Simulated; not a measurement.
The elements of this relaxed trial crystal are hidden behind letters.

```
lattice vectors (Å)
   2.9875   -5.1963    0.0000
   2.9875    5.1963    0.0000
  -1.9935    0.0000    3.1972
fractional positions
X 0.0121 0.0121 0.0416
Z 0.3301 0.6637 0.9881
Z 0.2150 0.8896 0.6456
Z 0.6637 0.3301 0.9881
Z 0.8896 0.2150 0.6456
Z 0.5395 0.5395 0.6409
```

All numbers below come from an electronic-structure code, DFT PBE, scalar-relativistic, plane waves, PAW. Settings of the last relaxation (6-atom cell): 420 eV, 8×8×10 k points, Gaussian smearing of 0.10 eV, no spin polarisation.

```
Space group                               : Cm (No. 8)
Conventional cell                         : a = 5.975 Å, b = 10.393 Å, c = 3.768 Å, β = 121.9°
Volume per atom                           : 16.54 Å³
Density                                   : 3.06 g/cm³
Formation energy                          : +0.02 eV/atom
Gap on the 8×8×10 mesh of the 6-atom cell : 0 eV (a metal)
```

Energies are uncorrected and count from the elements' standard states at the same level.

**Question.** X is a p-block element of period 3 and Z is a p-block element of period 3. Which elements are they?

**Answer.** X = Si, Z = P, so the formula is SiP5. Density times volume gives a mean mass of 3.06 × 16.54/1.6605 = 30.5 u per atom, and this set has 30.5 u. Among the elements that the hints allow, noble gases aside, only these give it. Si is surrounded by 3 P at 2.35–2.40 Å and 3 P at 2.74 Å; P on a site of symmetry 1 has 3 P at 2.26–2.32 Å and 3 P at 2.91–2.92 Å; around P on a second site of symmetry 1 lie 2 P at 2.26–2.32 Å, 1 Si at 2.35 Å and 1 Si at 2.74 Å; 1 more site not described.

An odd number of electrons in the primitive cell allows no gap without spin; a larger cell or a magnetic state could open one. The cell is a metal run without spin; a magnetic state may lie lower. A later test with randomly moved atoms came back to the same energy, though modes that don't fit the test's cell weren't probed. Another cell of the same search, in P-3m1, lies 43 meV/atom lower, so this cell isn't the stable form at this level.

Time and hardware: 3 of the runs behind this (PBE cell relaxation; inputs of 6 to 12 atoms) took 78 s to 7.5 min of wall time each, on one thread of Intel Xeon at 2.5 GHz (Skylake/Cascade Lake). Launch command: `dft run input.yaml --threads 1 --pin off --max-ram 2560MiB --backend cpu --events-out ev --progress --plain --runs-dir out`. The hosts were shared with other jobs. The program was a development build.
